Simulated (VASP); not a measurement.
# BeSe (P6_3/mmc) in VASP: a series of runs

Aim: see how the results for BeSe move with the level of theory and the settings. Levels: r2SCAN, HSE06, PBE. Tasks: single point.

Program: VASP 6.6.1. These are calculated values, not measurements. Logs are shortened: lines on timing, memory, paths and dates and some standing lists are left out, and cuts for length are marked.

## (1) The cell of the first run

Symmetry: P6_3/mmc, No. 194, hexagonal system. The conventional cell has a = 3.579 Å, b = 3.579 Å, c = 7.228 Å, α = 90.00°, β = 90.00°, γ = 120.00°. Be (site symmetry -6m2) has 3 Se at 2.07 Å as nearest neighbours. Around Se (site symmetry -6m2) lie 3 Be at 2.07 Å.

The cell was built by a generator and needn't be a form met in nature.

## (2) Single point, r2SCAN (hydrostatic strain -2.4%)

Contents of POSCAR:

```
BeSe
1.0
    3.5786368301      0.0000000000      0.0000000000
   -1.7893184150      3.0991904058      0.0000000000
    0.0000000000      0.0000000000      7.2282676457
Be Se
2 2
Direct
    0.3333333333      0.6666666667      0.2500000000
    0.6666666667      0.3333333333      0.7500000000
    0.6666666667      0.3333333333      0.2500000000
    0.3333333333      0.6666666667      0.7500000000
```

Contents of INCAR.step1:

```
SYSTEM = BeSe
PREC     = Accurate       ! precision mode
ENCUT    = 520            ! plane-wave cutoff, eV
ISMEAR   = 0              ! smearing method
SIGMA    = 0.01           ! smearing width, eV
LREAL    = .False.        ! projectors in reciprocal space
LASPH    = .True.         ! aspherical terms in the spheres
NELM     = 100            ! most SCF steps
NBANDS   = 16             ! bands
GGA      = PE             ! functional
ALGO     = Normal         ! electronic algorithm
EDIFF    = 1E-4           ! SCF threshold, eV
LWAVE    = .True.         ! write WAVECAR
LCHARG   = .False.        ! write CHGCAR
```

Contents of INCAR.step2:

```
SYSTEM = BeSe
PREC     = Accurate       ! precision mode
ENCUT    = 520            ! plane-wave cutoff, eV
EDIFF    = 1E-7           ! SCF threshold, eV
ISMEAR   = 0              ! smearing method
SIGMA    = 0.01           ! smearing width, eV
LREAL    = .False.        ! projectors in reciprocal space
LASPH    = .True.         ! aspherical terms in the spheres
NELM     = 100            ! most SCF steps
ALGO     = Normal         ! electronic algorithm
ISIF     = 2              ! what is computed and relaxed
LWAVE    = .False.        ! write WAVECAR
LCHARG   = .False.        ! write CHGCAR
METAGGA  = R2SCAN         ! meta-GGA
LMIXTAU  = .True.       
NBANDS   = 16             ! bands
ISTART   = 1
```

Contents of KPOINTS:

```
regular mesh
0
Gamma
  12 12 4
  0 0 0
```

Potentials or basis: VASP PAW PBE potentials, release 64 (Be, Se).

Command:

```sh
cat potpaw_PBE.64/Be/POTCAR potpaw_PBE.64/Se/POTCAR > POTCAR
cp INCAR.step1 INCAR
mpirun -np 1 vasp_std > vasp.out
cp INCAR.step2 INCAR
mpirun -np 1 vasp_std > vasp.out
```

OUTCAR:

```text
SYSTEM = BeSe
   PREC = Accurate
   ENCUT = 520
   EDIFF = 1E-7
   ISMEAR = 0
   LREAL = .False.
   LASPH = .True.
   NELM = 100
   ISIF = 2
   METAGGA = R2SCAN
   ISTART = 1

 ion  position               nearest neighbor table
   1  0.333  0.667  0.250-   3 2.07   3 2.07   3 2.07
   2  0.667  0.333  0.750-   4 2.07   4 2.07   4 2.07
   3  0.667  0.333  0.250-   1 2.07   1 2.07   1 2.07
   4  0.333  0.667  0.750-   2 2.07   2 2.07   2 2.07

  LATTYP: Found a hexagonal cell.
 ALAT       =     3.5786368301
 C/A-ratio  =     2.0198382761

  Lattice vectors:

 A1 = (   3.5786368301,   0.0000000000,   0.0000000000)
 A2 = (  -1.7893184150,   3.0991904058,   0.0000000000)
 A3 = (   0.0000000000,   0.0000000000,   7.2282676457)

Analysis of symmetry for initial positions (statically):
=====================================================================
 Subroutine PRICEL returns:
 Original cell was already a primitive cell.

 Routine SETGRP: Setting up the symmetry group for a
 hexagonal supercell.

 Subroutine GETGRP returns: Found 24 space group operations
 (whereof 12 operations were pure point group operations)
 out of a pool of 24 trial point group operations.

The static configuration has the point symmetry D_3d.
 The point group associated with its full space group is D_6h.

Analysis of symmetry for dynamics (positions and initial velocities):
=====================================================================
 Subroutine PRICEL returns:
 Original cell was already a primitive cell.

 Routine SETGRP: Setting up the symmetry group for a
 hexagonal supercell.

 Subroutine GETGRP returns: Found 24 space group operations
 (whereof 12 operations were pure point group operations)
 out of a pool of 24 trial point group operations.

The dynamic configuration has the point symmetry D_3d.
 The point group associated with its full space group is D_6h.

 Subroutine INISYM returns: Found 24 space group operations
 (whereof 12 operations are pure point group operations),
 and found     1 'primitive' translations

----------------------------------------------------------------------------------------

                                     Primitive cell

  volume of cell :      80.1678

  direct lattice vectors                    reciprocal lattice vectors
     3.578636830  0.000000000  0.000000000     0.279436011  0.161332456  0.000000000
    -1.789318415  3.099190406  0.000000000     0.000000000  0.322664912  0.000000000
     0.000000000  0.000000000  7.228267646     0.000000000  0.000000000  0.138345735

[... 92 lines left out ...]
   NFREE  =      0    steps in history (QN), initial steepest desc. (CG)
   ISIF   =      2    stress and relaxation
   ISYM   =      2    0-nonsym 1-usesym 2-fastsym
   POTIM  = 0.5000    time-step for ionic-motion
   TEBEG  =    0.0;   TEEND  =   0.0 temperature during run
   PSTRESS=    0.0 pullay stress
   NELECT =      16.0000    total number of electrons
   NUPDOWN=      -1.0000    fix difference up-down
   EMIN   =  10.00;   EMAX   =-10.00  energy-range for DOS
   EFERMI =   0.00;   METHOD = LEGACY
   ISMEAR =     0;   SIGMA  =   0.01  broadening in eV -4-tet -1-fermi 0-gaus
   EFERMI_NEDOS =   21; number of points for ismear=-14 and -15
   IALGO  =     38    algorithm
   IMIX   =      4    mixing-type and parameters
     AMIX     =   0.40;   BMIX     =  1.00
     AMIX_MAG =   1.60;   BMIX_MAG =  1.00
  volume/ion in A,a.u.               =      20.04       135.25
  Fermi-wavevector in a.u.,A,eV,Ry     =   0.956713  1.807925 12.453397  0.915299
  Thomas-Fermi vector in A             =   2.085665
   LORBIT       =      0    0 simple, 1 ext, 2 COOP (PROOUT), +10 PAW based schemes
   METAGGA = R2SCAN    functional components
   LHFCALC =     F    Hartree Fock is set to
   AEXX    =    0.0000 exact exchange contribution
   IVDW    =     0    specifies the selected vdW correction
   LEPSILON=     F    determine dielectric tensor
   LRPA    =     F    only Hartree local field effects (RPA)
 non-spin polarized calculation
 Gauss-broadening in eV      SIGMA  =   0.01
  energy-cutoff  :      520.00
  volume of cell :       80.17
 maximum number of plane-waves:      2192
 NGX is ok and might be reduce to    28
   NGX = 13   NGY = 13   NGZ = 27

 number of electron      15.9999999 magnetization

 Free energy of the ion-electron system (eV)
  ---------------------------------------------------
  ext. energy  EPLUGINS =         0.00000000
  ---------------------------------------------------
  free energy    TOTEN  =       -40.13129909 eV

  energy without entropy =      -40.13129909  energy(sigma->0) =      -40.13129909

 E-fermi :   1.3681     XC(G=0):  -8.9611

 val. band max:        1.2965471423   @ k =   0.2500   0.1667   0.0000
 cond. band min:       5.1716361996   @ k =   0.5000   0.0000   0.2500
 fundamental gap:      3.8750890573
 Fermi energy:         1.3680597185

 k-point     1 :       0.0000    0.0000    0.0000
  band No.  band energies     occupation
      1     -12.2543      2.00000
      2     -11.8416      2.00000
      3      -2.4615      2.00000
      4       0.4958      2.00000
      5       0.4958      2.00000
      6       0.5387      2.00000
[... 433 lines left out ...]
      3      -3.0039      2.00000
      4      -2.8317      2.00000
      5      -0.7740      2.00000
      6      -0.7455      2.00000
[... 8 lines left out ...]
     15      12.2472      0.00000
     16      12.4799      0.00000

 [... further k-points ...]

------------------------ aborting loop because EDIFF is reached ----------------------------------------

  FORCE on cell =-STRESS in cart. coord.  units (eV):
  Direction    XX          YY          ZZ          XY          YZ          ZX
  --------------------------------------------------------------------------------------
  -------------------------------------------------------------------------------------
  Total        3.6897126      3.6897126      0.3710429      0.0000000      0.0000000      0.0000000
  in kB       73.7399795     73.7399796      7.4154009      0.0000000      0.0000000      0.0000000
  external PRESSURE =      51.6317867 kB  Pullay stress =       0.0000000 kB

 VOLUME and BASIS-vectors are now :
 -----------------------------------------------------------------------------
  energy-cutoff  :      520.00
  volume of cell :       80.17
      direct lattice vectors                 reciprocal lattice vectors
     3.578636830  0.000000000  0.000000000     0.279436011  0.161332456  0.000000000
    -1.789318415  3.099190406  0.000000000     0.000000000  0.322664912  0.000000000
     0.000000000  0.000000000  7.228267646     0.000000000  0.000000000  0.138345735

 POSITION                                       TOTAL-FORCE (eV/Angst)
 -----------------------------------------------------------------------------------
     -0.00000      2.06613      1.80707         0.000000      0.000000      0.000000
      1.78932      1.03306      5.42120        -0.000000     -0.000000      0.000000
      1.78932      1.03306      1.80707        -0.000000      0.000000      0.000000
     -0.00000      2.06613      5.42120         0.000000     -0.000000      0.000000
 -----------------------------------------------------------------------------------
    total drift:                               -0.000000      0.000000      0.000000

  FREE ENERGIE OF THE ION-ELECTRON SYSTEM (eV)
  ---------------------------------------------------
  free  energy   TOTEN  =       -40.1312990924 eV

  energy  without entropy=      -40.1312990924  energy(sigma->0) =      -40.13129909
```

Wall time 3.3 min (1 thread of Intel Xeon Platinum 8488C (Sapphire Rapids), shared host); peak memory 0.24 GiB.

Results:

| Quantity | Value |
| --- | --- |
| Free energy | -40.1313 eV |
| Pressure | 5.2 GPa |
| Band gap on the k mesh | 3.88 eV, indirect (least direct gap 4.11 eV) |

Stress tensor (GPa, compression positive):
```
7.37 0.00 0.00
0.00 7.37 0.00
0.00 0.00 0.74
```

Caveat: the PAW data sets were made with another functional, which shifts forces and pressure a little. A k mesh can miss the band edges.

## (3) Single point, HSE06 (hydrostatic strain -2.4%)

POSCAR is that of step 2.

Contents of INCAR.step1:

```
  PREC = Accurate
  ENCUT = 520
  EDIFF = 1E-5
  ISMEAR = 0
  SIGMA = 0.01
  LREAL = False
  LASPH = True
  NELM = 100
  ALGO = Normal
  ISIF = 2
  LWAVE = True
  LCHARG = False
  NBANDS = 16
  GGA = PE
```

Contents of INCAR.step2:

```
  PREC = Accurate
  ENCUT = 520
  EDIFF = 1E-7
  ISMEAR = 0
  SIGMA = 0.01
  LREAL = False
  LASPH = True
  NELM = 100
  ALGO = Normal
  ISIF = 2
  LWAVE = False
  LCHARG = False
  GGA = PE
  LHFCALC = True
  HFSCREEN = 0.2079
  PRECFOCK = Normal
  NBANDS = 16
  ISTART = 1
```

Contents of KPOINTS:

```
Automatic mesh
0
Gamma
  6 6 2
```

Potentials or basis: VASP PAW PBE potentials, release 64 (Be, Se).

Command:

```sh
cat potpaw_PBE.64/Be/POTCAR potpaw_PBE.64/Se/POTCAR > POTCAR
cp INCAR.step1 INCAR
mpirun -np 1 vasp_std > vasp.out
cp INCAR.step2 INCAR
mpirun -np 1 vasp_std > vasp.out
```

Run time: 19 min. Hardware: 1 thread of Intel Xeon Platinum 8488C (Sapphire Rapids), shared host; peak memory 0.31 GiB.

Results (log left out):

| Property | Result |
| --- | --- |
| Free energy | -19.2630 eV |
| Pressure | 4.8 GPa |
| Band gap on the k mesh | 4.58 eV, indirect (least direct gap 4.76 eV) |

Stress tensor (GPa, compression positive):
```
6.74 0.00 0.00
0.00 6.74 0.00
0.00 0.00 0.83
```

Levels at points of the mesh, in eV from the valence-band top:
```
           k point  band 6  band 7  band 8  band 9  band 10  band 11
(0.00, 0.00, 0.00)   -0.77   -0.55   -0.55    5.28     6.61     7.03
(0.50, 0.00, 0.00)   -2.18   -1.46   -0.13    4.63     5.39     5.99
(0.00, 0.00, 0.50)   -0.67   -0.67   -0.67    6.69     6.69     7.25
(0.50, 0.00, 0.50)   -2.34   -0.60   -0.60    4.58     4.58     5.78
```

Caveat: the k mesh is coarse (spacing up to 0.43 Å⁻¹), so the values aren't converged, least of all with exact exchange; the PAW data sets were made with another functional, which shifts forces and pressure a little; this functional lacks dispersion, which binds the layers, so the pressure and a relaxed spacing across them are unreliable.

## (4) Single point, PBE (hydrostatic strain -2.4%)

Contents of INCAR:

```
PREC     = Accurate       # precision mode
ENCUT    = 520            # plane-wave cutoff, eV
EDIFF    = 1E-7           # SCF threshold, eV
ISMEAR   = -1             # smearing method
SIGMA    = 0.02           # smearing width, eV
LREAL    = F              # projectors in reciprocal space
LASPH    = T              # aspherical terms in the spheres
NELM     = 100            # most SCF steps
ALGO     = Normal         # electronic algorithm
ISIF     = 2              # what is computed and relaxed
LWAVE    = F              # write WAVECAR
LCHARG   = F              # write CHGCAR
GGA      = PE             # functional
NBANDS   = 16             # bands
```

Contents of KPOINTS:

```
Automatic mesh
0
Gamma
  12 12 4
```

POSCAR is that of step 3.

Command:

```sh
cat potpaw_PBE.64/Be/POTCAR potpaw_PBE.64/Se/POTCAR > POTCAR
mpirun -np 1 vasp_std > vasp.out
```

Wall time 60 s (1 thread of Intel Xeon Platinum 8488C (Sapphire Rapids), shared host); peak memory 0.23 GiB.

It converged, with:

| Quantity | Value |
| --- | --- |
| Free energy | -16.7322 eV |
| Pressure | 5.9 GPa |
| Band gap on the k mesh | 3.34 eV, indirect (least direct gap 3.57 eV) |

Stress tensor (GPa, compression positive):
```
8.29 0.00 0.00
0.00 8.29 0.00
0.00 0.00 1.11
```

Levels at points of the mesh, in eV from the valence-band top:
| k point | band 5 | band 6 | band 7 | band 8 | band 9 | band 10 | band 11 | band 12 |
| --- | --- | --- | --- | --- | --- | --- | --- | --- |
| (0.00, 0.00, 0.00) | -0.80 | -0.77 | -0.59 | -0.59 | 4.20 | 5.37 | 5.84 | 5.84 |
| (0.50, 0.00, 0.00) | -2.38 | -2.09 | -1.44 | -0.19 | 3.60 | 4.32 | 4.85 | 5.20 |
| (0.00, 0.00, 0.50) | -0.70 | -0.70 | -0.70 | -0.70 | 5.44 | 5.44 | 6.03 | 6.03 |
| (0.50, 0.00, 0.50) | -2.24 | -2.24 | -0.62 | -0.62 | 3.56 | 3.56 | 4.67 | 4.67 |

Caveat: this functional lacks dispersion, which binds the layers, so the pressure and a relaxed spacing across them are unreliable.

## (5) Single point, PBE (uniaxial_z strain +0.9%)

Contents of INCAR:

```
PREC = Accurate ; ENCUT = 520
EDIFF = 1E-6 ; ISMEAR = -1
SIGMA = 0.02 ; LREAL = False
LASPH = True ; NELM = 100
ALGO = Fast ; ISIF = 2
LWAVE = False ; LCHARG = True
GGA = PE ; LELF = True
LVHAR = True ; NBANDS = 16
```

KPOINTS is that of step 4.

Contents of POSCAR:

```
BeSe
1.0
    3.6677634827      0.0000000000      0.0000000000
   -1.8338817414      3.1763763511      0.0000000000
    0.0000000000      0.0000000000      7.4757045007
Be Se
2 2
Direct
    0.3333333333      0.6666666667      0.2500000000
    0.6666666667      0.3333333333      0.7500000000
    0.6666666667      0.3333333333      0.2500000000
    0.3333333333      0.6666666667      0.7500000000
```

Potentials or basis: VASP PAW PBE potentials, release 64 (Be, Se).

Command:

```sh
cat potpaw_PBE.64/Be/POTCAR potpaw_PBE.64/Se/POTCAR > POTCAR
mpirun -np 1 vasp_std > vasp.out
```

OUTCAR:

```text
PREC = Accurate
   ENCUT = 520
   EDIFF = 1E-6
   ISMEAR = -1
   LREAL = False
   LASPH = True
   NELM = 100
   ISIF = 2
   GGA = PE

 ion  position               nearest neighbor table
   1  0.333  0.667  0.250-   3 2.12   3 2.12   3 2.12
   2  0.667  0.333  0.750-   4 2.12   4 2.12   4 2.12
   3  0.667  0.333  0.250-   1 2.12   1 2.12   1 2.12
   4  0.333  0.667  0.750-   2 2.12   2 2.12   2 2.12

  LATTYP: Found a hexagonal cell.
[... 657 lines left out ...]

  FORCE on cell =-STRESS in cart. coord.  units (eV):
  Direction    XX          YY          ZZ          XY          YZ          ZX
  --------------------------------------------------------------------------------------
  -------------------------------------------------------------------------------------
  Total        0.5331090      0.5331090      0.2021903     -0.0000000      0.0000000      0.0000000
  in kB        9.8071132      9.8071132      3.7195081     -0.0000000      0.0000000      0.0000000
  external PRESSURE =       7.7779115 kB  Pullay stress =       0.0000000 kB

 VOLUME and BASIS-vectors are now :
 -----------------------------------------------------------------------------
  energy-cutoff  :      520.00
  volume of cell :       87.09
      direct lattice vectors                 reciprocal lattice vectors
     3.667763483  0.000000000  0.000000000     0.272645716  0.157412077  0.000000000
    -1.833881741  3.176376351  0.000000000     0.000000000  0.314824155  0.000000000
     0.000000000  0.000000000  7.475704501     0.000000000  0.000000000  0.133766657

 POSITION                                       TOTAL-FORCE (eV/Angst)
 -----------------------------------------------------------------------------------
     -0.00000      2.11758      1.86893         0.000000      0.000000      0.000000
      1.83388      1.05879      5.60678         0.000000     -0.000000      0.000000
      1.83388      1.05879      1.86893         0.000000      0.000000      0.000000
     -0.00000      2.11758      5.60678        -0.000000      0.000000      0.000000
 -----------------------------------------------------------------------------------
    total drift:                                0.000000     -0.000000      0.000000

  FREE ENERGIE OF THE ION-ELECTRON SYSTEM (eV)
  ---------------------------------------------------
  free  energy   TOTEN  =       -16.8579849176 eV

  energy  without entropy=      -16.8579849176  energy(sigma->0) =      -16.85798492
```

stdout:

```text
POSCAR found type information on POSCAR BeSe
 POSCAR found :  2 types and       4 ions
 scaLAPACK will be used
 LDA part: xc-table for (Slater+PW92), standard interpolation
 POSCAR, INCAR and KPOINTS ok, starting setup
 FFT: planning ... GRIDC
 FFT: planning ... GRID_SOFT
 FFT: planning ... GRID
 WAVECAR not read
 entering main loop
```

It took 69 s on 1 thread of Intel Xeon Platinum 8488C (Sapphire Rapids), shared host; peak memory 0.23 GiB.

What came out:

```yaml
Free_energy: -16.8580 eV
Pressure: 0.8 GPa
Band_gap_on_the_k_mesh: 3.42 eV, indirect (least direct gap 3.61 eV)
```

Caveat: this functional lacks dispersion, which binds the layers, so the pressure and a relaxed spacing across them are unreliable. A k mesh can miss the band edges.

## (6) Overview

```tsv
level	cell	k mesh	smearing	exchange at q = 0	grid for exact exchange (PRECFOCK)	screening parameter	mesh quality	gap on the mesh (eV)	pressure (GPa)
r2SCAN	hydrostatic strain -2.4%	12 × 12 × 4	gaussian 0.01 eV	-	-	-	not flagged	3.88	5.2
HSE06	hydrostatic strain -2.4%	6 × 6 × 2	gaussian 0.01 eV	truncated	Normal	0.2079 1/A	coarse	4.58	4.8
PBE	hydrostatic strain -2.4%	12 × 12 × 4	fermi-dirac 0.02 eV	-	-	-	not flagged	3.34	5.9
PBE	uniaxial_z strain +0.9%	12 × 12 × 4	fermi-dirac 0.02 eV	-	-	-	not flagged	3.42	0.8
```

Alike in all rows: task single point; potentials or basis VASP PAW PBE potentials, release 64 (Be, Se); no spin polarisation; cutoff (eV) 520.

Caveats: some runs use coarse meshes; this functional lacks dispersion, which binds the layers, so the pressure and a relaxed spacing across them are unreliable (some runs); the PAW data sets were made with another functional, which shifts forces and pressure a little (some runs).

Total energies depend on the potentials used, so only differences within one code and one set of settings carry meaning.
